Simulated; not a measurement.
The calculation used an electronic-structure code, DFT PBE, scalar-relativistic, plane waves, PAW. All cells share a 420 eV cutoff and Γ-centred k meshes spaced about 0.3 Å⁻¹ or finer (0.25 for metals, 2π included). No spin polarisation in the final relaxations.

All energies are static (0 K, no zero-point motion). All come from trial cells, and lower structures may exist.

**Question.** These unrelaxed guesses for Mg₃CdSe₄ are each relaxed within their symmetry. Order them by the energy at which they end, lowest first.
A.

```xyz
8
Lattice="-2.8200 2.8200 5.6400 2.8200 -2.8200 5.6400 2.8200 2.8200 -5.6400" Properties=species:S:1:pos:R:3 pbc="T T T"
Mg    2.8200    0.0000    2.8200
Mg    0.0000    0.0000    5.6400
Mg    0.0000    2.8200    2.8200
Cd    0.0000    0.0000    0.0000
Se    2.8200    0.0000    0.0000
Se    0.0000    0.0000    8.4600
Se    0.0000    0.0000    2.8200
Se    0.0000    2.8200    0.0000
```

B.

```xyz
16
Lattice="8.4000 0.0000 0.0000 0.0000 7.2700 0.0000 0.0000 0.0000 6.8000" Properties=species:S:1:pos:R:3 pbc="T T T"
Mg    2.1000    2.3991    0.0000
Mg    6.3000    2.3991    0.0000
Mg    0.0000    1.2359    3.4000
Mg    4.2000    6.0341    0.0000
Mg    6.3000    4.8709    3.4000
Mg    2.1000    4.8709    3.4000
Cd    4.2000    1.2359    3.4000
Cd    0.0000    6.0341    0.0000
Se    4.2000    1.2359    5.9500
Se    0.0000    1.2359    5.9500
Se    2.1000    2.3991    2.5500
Se    6.3000    2.3991    2.5500
Se    2.1000    4.8709    5.9500
Se    6.3000    4.8709    5.9500
Se    0.0000    6.0341    2.5500
Se    4.2000    6.0341    2.5500
```

**Answer.** B (ends in Pmn2_1, 0 meV/atom), A (ends in I4/mmm, 63 meV/atom).

With atoms moved at random, Pmn2_1 came back. Without a clear test, and held by symmetry: I4/mmm. Some types were kept out of the candidates beforehand, so the set may lack a known form.

Cost: 4 of the runs behind this (PBE cell relaxation; inputs of 8 to 16 atoms) took 11 s to 5.6 min of wall time each, on one thread of Intel Xeon Platinum 8559C (Emerald Rapids). Launch command: `dft run input.yaml --threads 1 --pin off --max-ram 2560MiB --backend cpu --events-out ev --progress --plain --runs-dir out`. The hosts were shared with other jobs. The program was a development build.
